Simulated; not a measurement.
# What DFT gives for LaHg₂

```
La Hg
1.0
     2.44096    4.47970   -0.09189
    -2.39300    4.45201    0.07767
    -0.12448   -0.00603    3.69969
La Hg
1 2
Cartesian
  -2.3108 4.6147 3.7481
  -0.2840 2.5612 1.5000
  0.1327 5.8153 1.8965
```

Method: PBEsol, spin-orbit coupling; PAW, plane waves to 420 eV, 4×4×5 (shifted by 0.5, 0.5, 0.5 steps) mesh, gaussian occupations (width 0.0388 eV), atoms fixed.

The state carries no moments; the state need not be the lowest.

**Charges.** Bader charges in e: La +1.36, Hg -0.68. In the mean La gives up most and Hg takes most.
**Formation energy.** -0.19 eV an atom against the elements' usual phases (free molecules for gases, crystals otherwise, with no correction for O₂ or N₂), so it is bound against them; other compounds may still compete. Relaxing would lower it.
**Stress.** The pressure is 7.1 GPa (compression positive), so with the atoms held at these fractions the cell would first expand; the forces are large, so a full relaxation may end otherwise. The principal stresses 2.8, 3.8, 14.7 GPa differ, so its shape would change too.
**Electronic structure.** It is a metal, with about 3 states/eV a cell as the mean within 0.25 eV of the Fermi level.
**Forces.** The largest is on Hg2: 4.96 eV/Å, components (3.73, 3.27, 0.07). It makes 164° with the line to a nearest neighbour, Hg3 at 2.42 Å, pointing away from it.

Origin: a known structure type with other elements, at an estimated volume, so it need not be a known compound. Caveats: the k mesh is coarse if the cell is a metal; atoms or cell far from equilibrium; f levels without a U or exact exchange are poorly placed.

The run behind this (3 atoms in its input) took 54 s of wall time on 2 threads (processor not recorded). The program was a development build.
